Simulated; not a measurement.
Level of theory: DFT PBE, scalar-relativistic, plane waves, PAW. All cells share a 420 eV cutoff and Γ-centred k meshes spaced about 0.3 Å⁻¹ or finer (0.25 for metals, 2π included). No spin polarisation in the final relaxations.

Temperature and zero-point effects are left out. All come from trial cells, and lower structures may exist.

Task: These unrelaxed guesses for Hf2ScO2 are each relaxed within their symmetry. Order them by the energy at which they end, lowest first.
A.

```xyz
5
Lattice="-1.6250 2.2750 4.8750 1.6250 -2.2750 4.8750 1.6250 2.2750 -4.8750" Properties=species:S:1:pos:R:3 pbc="T T T"
Hf    0.0000    0.0000    6.5003
Hf    0.0000    0.0000    3.2497
Sc    0.0000    0.0000    0.0000
O     1.6250    0.0000    1.6253
O     0.0000    2.2750    3.2497
```

B.

```xyz
5
Lattice="3.3202 0.0000 0.0000 -1.6601 2.8754 0.0000 0.0000 0.0000 8.7873" Properties=species:S:1:pos:R:3 pbc="T T T"
Hf    1.6601    0.9585    2.5770
Hf    0.0000    1.9169    6.2103
Sc    0.0000    0.0000    0.0000
O     1.6601    0.9585    7.6329
O     0.0000    1.9169    1.1544
```

C.

```xyz
10
Lattice="3.2500 0.0000 0.0000 -1.6250 2.8146 0.0000 0.0000 0.0000 15.7400" Properties=species:S:1:pos:R:3 pbc="T T T"
Hf    1.6250    0.9382    6.5589
Hf    1.6250    0.9382    1.3111
Hf    0.0000    1.8764   14.4289
Hf    0.0000    1.8764    9.1811
Sc    0.0000    1.8764    3.9350
Sc    1.6250    0.9382   11.8050
O     0.0000    0.0000    5.3248
O     0.0000    0.0000    2.5452
O     0.0000    0.0000   13.1948
O     0.0000    0.0000   10.4152
```

Result: C (ends in P6_3/mmc, 0 meV/atom), B (ends in P-3m1, 26 meV/atom), A (ends in Immm, 185 meV/atom).

Spin–orbit coupling, which can matter for Hf, is left out. In P-3m1, Immm an odd number of electrons in the primitive cell allows no gap without spin; a larger cell or a magnetic state could open one. Cells relaxed within their symmetry can be saddle points. Some types were kept out of the candidates beforehand, so the set may lack a known form.

Run times: 6 of the runs behind this (PBE cell relaxation; inputs of 5 to 10 atoms) took 30 s to 8.2 min of wall time each (median 93 s), on one thread of AMD EPYC 7R43 (Zen 3). Launch command: `dft run input.yaml --threads 1 --pin off --max-ram 2560MiB --backend cpu --events-out ev --progress --plain --runs-dir out`. The hosts were shared with other jobs. The program was a development build.
